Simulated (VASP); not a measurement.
Runs of VASP 6.6.1 on PtS2. The cell holds a slab with vacuum, 3 atoms: a = 3.541 Å, b = 3.541 Å, c = 32.000 Å, α = 90.00°, β = 90.00°, γ = 120.00°. The cell was built by a generator and needn't be a form met in nature.

| cell | k mesh | smearing | gap on the mesh (eV) | largest force (eV/Å) |
| --- | --- | --- | --- | --- |
| P-3m1, 115.84 Å³/atom | 9 × 9 × 1 | gaussian 0.02 eV | 1.84 | 0.04 |
| the lower layer alone in the bilayer's cell | 9 × 9 × 1 | gaussian 0.05 eV | 1.84 | 0.04 |
| P-3m1, 99.41 Å³/atom | 9 × 9 × 1 | gaussian 0.02 eV | (a) | 0.12 |
| P-3m1, 99.41 Å³/atom | 6 × 6 × 1 | gaussian 0.1 eV | 1.57 | 0.12 |

Alike in all rows: task single point; level PBE+D3(BJ); potentials or basis VASP PAW PBE potentials, release 64 (Pt, S); no spin polarisation; cutoff (eV) 520.

Fill in the values left out.

(a) 1.25.

Caveats: spin-orbit coupling is left out, which moves the levels of the heavy elements.

A k mesh can miss the band edges, and the runs leave out spin-orbit coupling on Pt.

Time and hardware: 4 timed runs behind this (PBE+D3(BJ) single point; inputs of 3 atoms) needed 60 s to 2.4 min of wall time each, on one MPI rank of Intel Xeon 6975P-C (Granite Rapids) or Intel Xeon Platinum 8259CL (Skylake/Cascade Lake). The hosts were shared with other jobs, which can slow a run.
